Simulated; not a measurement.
The elements of this relaxed trial crystal are hidden behind letters.

```
lattice vectors (Å)
   3.8064    0.0000    0.0000
  -1.9032    3.2965    0.0000
   0.0000    0.0000    4.8186
fractional positions
X 0.0000 0.0000 0.0000
Z 0.6667 0.3333 0.6641
Z 0.3333 0.6667 0.3359
```

The calculation used an electronic-structure code, DFT PBE, scalar-relativistic, plane waves, PAW. Settings of the last relaxation (3-atom cell): 420 eV, 12×12×8 k points, Gaussian smearing of 0.10 eV, no spin polarisation.

```
Space group                                : P-3m1 (No. 164)
Conventional cell                          : a = 3.806 Å, c = 4.819 Å
Volume per atom                            : 20.15 Å³
Density                                    : 6.03 g/cm³
Energy over the elements                   : +0.05 eV/atom
Gap on the 12×12×8 mesh of the 3-atom cell : 0 eV (a metal)
```

Energies are uncorrected and count from the elements' standard states at the same level.

Question: X is a p-block element of period 4 and Z is a p-block element of period 4. Which elements are they?

Answer: X = Ga, Z = As, so the formula is GaAs2, here in the cadmium iodide type. Density times volume gives a mean mass of 6.03 × 20.15/1.6605 = 73.2 u per atom, and this set has 73.2 u. Ga has 6 As at 2.73 Å; As has 3 As at 2.71 Å and 3 Ga at 2.73 Å. Other sets within the hints have nearly the same mass, so mass alone doesn't settle it; this one was computed.

An odd number of electrons in the primitive cell allows no gap without spin; a larger cell or a magnetic state could open one. The cell is a metal run without spin; a magnetic state may lie lower. A structure relaxed within its symmetry needn't be a true minimum. Another cell of the same search, in P-3m1, lies 92 meV/atom lower, so this cell isn't the stable form at this level.

Cost: 3 of the runs behind this (PBE cell relaxation; inputs of 3 to 6 atoms) needed 15 s to 3.2 min of wall time each, on one thread of Intel Xeon Platinum 8488C (Sapphire Rapids). Launch command: `dft run input.yaml --threads 1 --pin off --max-ram 2560MiB --backend cpu --events-out ev --progress --plain --runs-dir out`. The hosts were shared with other jobs. The program was a development build.
